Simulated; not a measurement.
The calculation used an electronic-structure code, DFT PBE, scalar-relativistic, plane waves, PAW, and for the lanthanide a 4f-in-core norm-conserving potential. Settings: cutoff 770 eV, Γ-centred meshes spaced at most about 0.3 Å⁻¹, and about 0.25 Å⁻¹ or finer for metals (2π included), Gaussian smearing. No spin polarisation in the final relaxations.

All energies are static (0 K, no zero-point motion).

Compare these two cells of ErBe3Pd, each relaxed at this level.

A.

```yaml
crystal:
  lattice:
    - [4.04549, 0.00000, 0.00000]
    - [0.00000, 4.04549, 0.00000]
    - [0.00000, 0.00000, 4.37765]
  atoms:
    - { symbol: Er, position: [0.50000, 0.50000, 0.50000] }
    - { symbol: Be, position: [0.50000, 0.00000, 0.00000] }
    - { symbol: Be, position: [0.00000, 0.50000, 0.00000] }
    - { symbol: Be, position: [0.00000, 0.00000, 0.00000] }
    - { symbol: Pd, position: [0.00000, 0.00000, 0.50000] }
```

B.

```yaml
crystal:
  lattice:
    - [4.24853, 0.00000, 0.00000]
    - [0.00000, 4.24853, 0.00000]
    - [0.00000, 0.00000, 4.24853]
  atoms:
    - { symbol: Er, position: [0.50000, 0.50000, 0.50000] }
    - { symbol: Be, position: [0.50000, 0.00000, 0.00000] }
    - { symbol: Be, position: [0.00000, 0.50000, 0.00000] }
    - { symbol: Be, position: [0.00000, 0.00000, 0.50000] }
    - { symbol: Pd, position: [0.00000, 0.00000, 0.00000] }
```

Task: Which arrangement of the elements on these sites is preferred, and by what margin?

Result: A is lower, by 17 meV/atom. The two share one framework of sites and differ in which element sits where. A has space group P4/mmm (No. 123), 14.3 Å³/atom and no gap on its mesh; B has the antiperovskite type, space group Pm-3m (No. 221), 15.3 Å³/atom and no gap. Counting all near atoms (those within 1.25 times the shortest distance at each site; a plus sign parts nearer from farther groups; a slash parts the counts of unlike sites), A has Er 12, Be 2/6, Pd 2 and B has Er 12+8, Be 2, Pd 6. The denser one is the lower, and pressure would at first widen the difference. In A, Er has 4 Pd at 2.86 Å, 8 Be at 2.98 Å, 8 Be at 3.60 Å and 4 Er at 4.05 Å; Be on a site of symmetry mmm has 2 Be at 2.02 Å, 4 Be at 2.86 Å, 4 Er at 2.98 Å and 4 Pd at 2.98 Å; around Pd lie 2 Be at 2.19 Å and 4 Er at 2.86 Å; 1 more site not described. In B, Er is surrounded by 12 Be at 3.00 Å; Be has 2 Pd at 2.12 Å, 4 Er at 3.00 Å and 8 Be at 3.00 Å; around Pd lie 6 Be at 2.12 Å. Both come from invented guesses.

Cells relaxed within their symmetry can be saddle points.

The lanthanide is trivalent by construction, without f bands, f moments or other valences.

Of two of the runs behind this (PBE cell relaxation; inputs of 5 atoms), the shorter took 95 s of wall time and the longer 2.2 min, on one thread of Intel Xeon at 2.5 GHz (Skylake/Cascade Lake). Launch command: `dft run input.yaml --threads 1 --pin off --max-ram 2560MiB --backend cpu --events-out ev --progress --plain --runs-dir out`. The hosts were shared with other jobs. The program was a development build.
